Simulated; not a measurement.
Computed with DFT PBE, scalar-relativistic, plane waves, PAW. All cells share a 420 eV cutoff and Γ-centred k meshes spaced at most about 0.3 Å⁻¹ (about 0.25 or finer for metals, 2π included). No spin polarisation in the final relaxations.

These are static total energies at zero pressure.

Two forms of InSe₅ were relaxed alike.

A.

```xyz
6
Lattice="0.0000 4.1338 4.1338 4.1338 0.0000 4.1338 4.1338 4.1338 0.0000" Properties=species:S:1:pos:R:3 pbc="T T T"
In    0.0000    0.0000    0.0000
Se    5.1137    5.1137    5.1137
Se    5.1137    3.1539    3.1539
Se    3.1539    3.1539    5.1137
Se    3.1539    5.1137    3.1539
Se    2.0669    2.0669    2.0669
```

B.

```xyz
6
Lattice="6.5780 0.0000 0.0000 -3.2890 5.6967 0.0000 0.0000 0.0000 3.8122" Properties=species:S:1:pos:R:3 pbc="T T T"
In    0.0000    0.0000    0.0000
Se    3.2890    1.8989    0.0000
Se    2.3405    0.0000    1.9061
Se    2.1188    3.6698    1.9061
Se   -1.1702    2.0269    1.9061
Se    0.0000    3.7978    0.0000
```

Question: Which form is favoured at zero pressure, and by what margin per atom?

Answer: B is lower, by 0.34 eV/atom. A has space group F-43m (No. 216), 23.5 Å³/atom and no gap on its mesh; B has space group P-62m (No. 189), 23.8 Å³/atom and no gap. Counting Se atoms around In (those within 1.25 times the shortest such distance or 1.15 times the sum of covalent radii, 1.27 where that leaves under three; the shortest distance is added where it exceeds 1.18 times the sum of covalent radii), A has In 16 from 3.4 Å and B has In 6. Even the lower one lies +0.17 eV/atom against the reference forms of the elements (uncorrected), so neither is stable at this level. In A, In is surrounded by 16 Se at 3.44–3.58 Å; Se on a site of symmetry 3m has 3 Se at 2.77 Å, 3 Se at 3.07 Å, 3 Se at 3.41 Å and 3 In at 3.44 Å; Se on a site of symmetry -43m has 12 Se at 3.41 Å and 4 In at 3.58 Å. In B, In is surrounded by 6 Se at 3.02 Å; Se on a site of symmetry -6 is surrounded by 6 Se at 2.85 Å; Se on a site of symmetry m2m has 4 Se at 2.85 Å and 2 In at 3.02 Å. Both come from invented guesses.

In F-43m, P-62m an odd number of electrons in the primitive cell allows no gap without spin; a larger cell or a magnetic state could open one. A magnetic state wasn't ruled out in cells without spin, among them F-43m. Cells relaxed within their symmetry can be saddle points.

The preference for B probably comes from better In–Se contact: 3.02 Å in a sixfold shell, against 3.44 Å and more in A. Packing density hardly separates the two, and the shortest Se–Se contact is actually in A. Even in B, the In–Se distance is long for a normal polar covalent bond, so indium is weakly bound in both.

Selenium is the larger problem. With so little indium to supply electrons, most Se must bond to Se, which it normally does through two short, directional p bonds alongside lone pairs. Here it has several stretched neighbours instead, suggesting delocalised, electron-rich multicentre bonding. Breaking the symmetry into short and long Se–Se contacts, as in chains or polyselenide units, would probably lower the energy.

The result supports an order between these two forms, not a ground state for InSe₅. Since indium forms stable selenides, the driving force for decomposition into such a selenide and selenium should exceed that into the elements.

Timing: of two of the runs behind this (PBE cell relaxation; inputs of 6 atoms), the shorter needed 2.5 min of wall time and the longer 3.6 min, on one thread of Arm Neoverse V1. Launch command: `dft run input.yaml --threads 1 --pin off --max-ram 2560MiB --backend cpu --events-out ev --progress --plain --runs-dir out`. The hosts were shared with other jobs. The program was a development build.
